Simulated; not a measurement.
PbI2 built on the CdI2 prototype, relaxed with r2SCAN+rVV10. It is trigonal, P-3m1 (No. 164); conventional cell a = 4.564 Å, c = 7.048 Å, 42.38 Å³ an atom. Around Pb lie 6 I at 3.24 Å; around I lie 3 Pb at 3.24 Å.

The axes x, y and z are those of this cell:
```yaml
crystal:
  lattice:
    - [4.56408, 0.00000, 0.00000]
    - [-2.28204, 3.95261, 0.00000]
    - [0.00000, 0.00000, 7.04751]
  atoms:
    - { symbol: Pb, position: [0.00000, 0.00000, 0.00000] }
    - { symbol: I, position: [0.33333, 0.66667, 0.26671] }
    - { symbol: I, position: [0.66667, 0.33333, 0.73329] }
```

Unstrained: The PBE gap is direct at A: 2.231 eV. The r2SCAN gap is direct at A: 2.626 eV. With HSE06 the gap is 2.934 eV and direct, at A. Meshes: PBE 6×6×4, r2SCAN 6×6×4, HSE06 6×6×4. Strains are changes of length per length, and xy shears are angles. After each strain the atoms were relaxed again with r2SCAN+rVV10 in this cell and within any symmetry left, so distortions that break it or need a larger cell weren't tested; points keep the names that they have in the unstrained zone. No spin polarisation and no zero-point or thermal motion.

(1) Estimate what uniaxial -5.0 % along x, other directions held does to the gap.

(2) For epitaxial -1.0 % in the xy plane, how far does the free direction move, and what happens to the gap?

(3) Apply isotropic -0.5 % on every length. How far does the gap move, against the unstrained cell?

(4) Apply uniaxial -3.0 % along z, other directions held. How far does the gap move, against the unstrained cell?

(5) Estimate what xy shear, engineering strain (angle) -0.5 % does to the gap.

(6) Order the strained cells by their HSE06 gap, smallest first.
A. uniaxial -5.0 % along x, other directions held
B. epitaxial -1.0 % in the xy plane
C. xy shear, engineering strain (angle) -0.5 %
D. isotropic -0.5 % on every length
E. uniaxial -3.0 % along z, other directions held

## Answers

(1) PBE: the gap goes from 2.231 to 2.142 eV (-0.089 eV). r2SCAN: the gap goes from 2.626 to 2.535 eV (-0.091 eV). HSE06: the gap goes from 2.934 to 2.815 eV (-0.119 eV).

(2) The normal strain at zero normal stress is +0.93 %, 0.93 of the in-plane strain with the sign turned. PBE: the gap goes from 2.231 to 2.245 eV (+0.014 eV). r2SCAN: the gap goes from 2.626 to 2.646 eV (+0.020 eV). HSE06: the gap goes from 2.934 to 2.941 eV (+0.007 eV).

(3) PBE: the gap goes from 2.231 to 2.205 eV (-0.026 eV). r2SCAN: the gap goes from 2.626 to 2.601 eV (-0.025 eV). HSE06: the gap goes from 2.934 to 2.902 eV (-0.032 eV).

(4) PBE: the gap goes from 2.231 to 2.132 eV (-0.099 eV). r2SCAN: the gap goes from 2.626 to 2.521 eV (-0.105 eV). HSE06: the gap goes from 2.934 to 2.828 eV (-0.106 eV).

(5) PBE: the gap goes from 2.231 to 2.230 eV (-0.001 eV). r2SCAN: the gap goes from 2.626 to 2.626 eV (0.000 eV). HSE06: the gap goes from 2.934 to 2.934 eV (0.000 eV).

(6) A (2.82 eV), E (2.83 eV), D (2.90 eV), C (2.93 eV), B (2.94 eV).

Spin-orbit coupling is left out; in compounds of Pb, Bi, Tl or Hg it can lower a gap by up to about 1 eV, split its edges or invert the bands.

The meshes of the hybrids are coarse, so their gaps aren't converged to the digits shown.

Wall-clock times with 3 atoms in the input: PBE single point (6 runs), 2 to 5.5 s each; r2SCAN single point (6 runs), 4.2 to 12 s each; HSE06 single point (6 runs), 2.1 to 6.9 min each. They ran on 4 threads of Arm Neoverse V1. Launch command: `dft run input.yaml --threads 4 --pin off --max-ram 4608MiB --backend cpu --events-out ev --progress --plain --runs-dir out`. Each time covers all that its run computed. The hosts were shared, so the times are rough. The program was a development build.
